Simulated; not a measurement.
## LaBi: computed DOS

```cif
data_structure
_symmetry_space_group_name_H-M 'P 1'
_symmetry_Int_Tables_number 1
_cell_length_a 5.2378
_cell_length_b 5.2378
_cell_length_c 5.2378
_cell_angle_alpha 60.000
_cell_angle_beta 60.000
_cell_angle_gamma 60.000
_cell_volume 101.61
loop_
_atom_site_label
_atom_site_type_symbol
_atom_site_fract_x
_atom_site_fract_y
_atom_site_fract_z
_atom_site_occupancy
La1 La 0.00000 0.00000 0.00000 1
Bi1 Bi 0.25000 0.25000 0.25000 1
```

The runs use the primitive cell with vectors (0.000, 3.704, 3.704), (3.704, 0.000, 3.704), (3.704, 3.704, 0.000) Å, to which the k mesh refers.

The cell was built from the zincblende type and relaxed in the same program, and has space group F-43m; it needn't be a known or the stable phase.

No spin–orbit coupling, which matters for the heavy atoms here.

Level of theory: DFT, PBE, all-electron LAPW, scalar-relativistic.

Numerical set-up: a Γ-centred 10×10×10 k mesh, Fermi–Dirac smearing of 0.05 eV, basis error target 1 meV/atom, no spin polarisation.

States per eV and cell, averaged over 0.4 eV, from -9.4 to 1.6 eV, with energies (bin centres) from the valence-band top; empty bins are left out. The partial columns, the largest 3 alone, are projections on Löwdin-orthogonalised atomic shells (those that the program's projection atoms carry: the occupied ones and, for some elements, an empty d or f shell; other empty shells have no column), summed over atoms of an element. Weights on diffuse s and p shells depend on that basis and aren't pure angular character.

```
E (eV)  total  Bi 6p  La 5d  Bi 6s
  -9.3   1.21   0.00   0.06   0.93
  -8.9   3.79   0.00   0.37   3.14
  -1.7   0.51   0.29   0.13   0.00
  -1.3   4.27   2.63   0.88   0.02
  -0.9   2.76   1.67   0.90   0.00
  -0.5   5.64   3.52   1.80   0.00
  -0.1   1.83   1.35   0.33   0.00
   1.1   0.43   0.01   0.35   0.01
   1.5   3.36   0.10   1.85   0.03
```

(1) Which of the resolved shells contributes most in the top eV of the valence band?

(2) Where is the centre of the filled La 5d states between -13 eV and the top of the filled states?

## Answers

(1) Bi 6p, with 64 % of all states there; La 5d follows with 30 %.

(2) -1.55 eV from the valence-band top.

Timing: the run behind this (2 atoms in its input) took 30 s of wall time on one thread (processor not recorded). The program was a development build.
